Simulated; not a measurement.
## Step by step: CsBr, relaxation of cell and atoms

The calculation used an electronic-structure code, DFT, PBE, PAW with the program's default frozen-core files, scalar-relativistic.

Command: `dft run input.yaml --threads 1 --pin off --max-ram 2048MiB --backend cpu --events-out ev --progress --plain --runs-dir out` The run took about 27 s on 1 thread of a shared machine.

```yaml
crystal:
  lattice:
    - [0.0, 3.2195088072, 3.2195088072]
    - [3.2195088072, 0.0, 3.2195088072]
    - [3.2195088072, 3.2195088072, 0.0]
  atoms:
    - { symbol: Cs, position: [0.0, 0.0, 0.0] }
    - { symbol: Br, position: [0.5, 0.5, 0.5] }
kpoints:
  mp_grid: { grid: [10, 10, 10] }
scf:
  occupations: { method: fermi_dirac, width: 0.03 }
hamiltonian:
  xc: pbe
  pseudopotentials: { kind: paw }
output:
  forces: true
  stress: true
  write_density: true
  write_potential: true
  elf: true
  volumetric_format: npy
relax:
  f_tol: 0.005
  max_steps: 80
  cell: {}
```

No spin–orbit coupling, which matters for the heavy atoms here.

The cell is built from the rocksalt type as a first guess.

The cutoff is 420 eV; energies and pressures of the walk include the program's estimate of the Pulay term.

Each frame lists the cell vectors (Å), then Cartesian positions (Å); symmetry keeps all forces zero. Free energies count from the first step, -8456.6926 eV.

The walk took 9 evaluations in all; steps that aren't listed are left out.

Step 1: E = 0.0 meV, P = 12.43 GPa

```
cell 0.0000 3.2195 3.2195 3.2195 0.0000 3.2195 3.2195 3.2195 0.0000
Cs    0.0000    0.0000    0.0000
Br    3.2195    3.2195    3.2195
```

Step 2: E = -551.3 meV, P = 5.62 GPa

```
cell 0.0000 3.3765 3.3765 3.3765 0.0000 3.3765 3.3765 3.3765 0.0000
Cs    0.0000    0.0000    0.0000
Br    3.3765    3.3765    3.3765
```

Step 3:

```
cell 0.0000 3.5319 3.5319 3.5319 0.0000 3.5319 3.5319 3.5319 0.0000
Cs    0.0000    0.0000    0.0000
Br    3.5319    3.5319    3.5319
```

Step 4: E = -853.5 meV, P = 0.56 GPa

```
cell 0.0000 3.6263 3.6263 3.6263 0.0000 3.6263 3.6263 3.6263 0.0000
Cs    0.0000    0.0000    0.0000
Br    3.6263    3.6263    3.6263
```

Step 5: E = -860.0 meV, P = -0.07 GPa

```
cell 0.0000 3.6831 3.6831 3.6831 0.0000 3.6831 3.6831 3.6831 0.0000
Cs    0.0000    0.0000    0.0000
Br    3.6831    3.6831    3.6831
```

Step 6: E = -860.1 meV, P = 0.00 GPa

```
cell 0.0000 3.6764 3.6764 3.6764 0.0000 3.6764 3.6764 3.6764 0.0000
Cs    0.0000    0.0000    0.0000
Br    3.6764    3.6764    3.6764
```

Step 7: E = -869.3 meV, P = 0.17 GPa (the cell of the step before, solved again on a basis chosen afresh, hence the jump)

Task: Give the energy, pressure of step 3.

Result: E = -799.1 meV, P = 1.94 GPa
```
Cs    0.0000    0.0000    0.0000
Br    3.5319    3.5319    3.5319
```

Task: How does the relaxation end?

Result: It converges, with a = 7.384 Å, b = 7.384 Å, c = 7.384 Å, α = 90.00°, β = 90.00°, γ = 90.00° (conventional cell, space group Fm-3m). The last solve (on a basis chosen afresh for the final cell, so its energy is not quite comparable) gives E = -870.1 meV, P = 0.03 GPa:
```
cell 0.0000 3.6922 3.6922 3.6922 0.0000 3.6922 3.6922 3.6922 0.0000
Cs    0.0000    0.0000    0.0000
Br    3.6922    3.6922    3.6922
```
